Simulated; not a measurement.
Ga2SbP: zone-centre modes under pressure

Ga2SbP, P3m1, a = 4.131 Å, c = 6.840 Å. The structure is a made-up candidate, not known to be the stable one. The program: PBE, PAW, 420 eV, Γ-centred 12×12×6 mesh on 4 atoms, Fermi-Dirac smearing 0.15 eV; no spin polarisation. Cell and atoms are relaxed at each pressure with the symmetry kept; optical modes at Γ by linear response, in cm⁻¹, matched by rank (the highest 3 distinct ones).

| P (GPa) | V (Å³/atom) | ω1 | ω2 | ω3 |
| --- | --- | --- | --- | --- |
| 0 | 25.274 | 220.2 | 284.1 | 325.4 |
| 3 | 24.067 | 232.5 | 306.4 | 345.2 |
| 10 | 22.096 | ? | ? | ? |

**Question.** Get each mode's Grüneisen parameter γ = −d ln ω/d ln V from the other rows and predict the missing frequencies.

**Answer.** ln(V/V0) = 0.0000, -0.0489, -0.1344; a line through ln(ω/ω0) of the 2 known rows gives ω1: γ = 1.112, predicted 255.7, computed 252.4; ω2: γ = 1.545, predicted 349.7, computed 349.1; ω3: γ = 1.208, predicted 382.8, computed 382.4. The worst miss is 1.3 %: γ isn't constant over this range. In a metal these frequencies hang on the mesh and smearing.

Time and hardware: 3 timed runs behind this (PBE phonon) took 3.1 to 5.3 min of wall time each, on 2 threads of virtual AMD Turin (Zen 5). Launch command: `dft run input.yaml --threads 2 --pin off --max-ram 6144MiB --backend cpu --events-out ev --progress --plain --runs-dir out`. The hosts were shared, so the times are rough. The program was a development build.
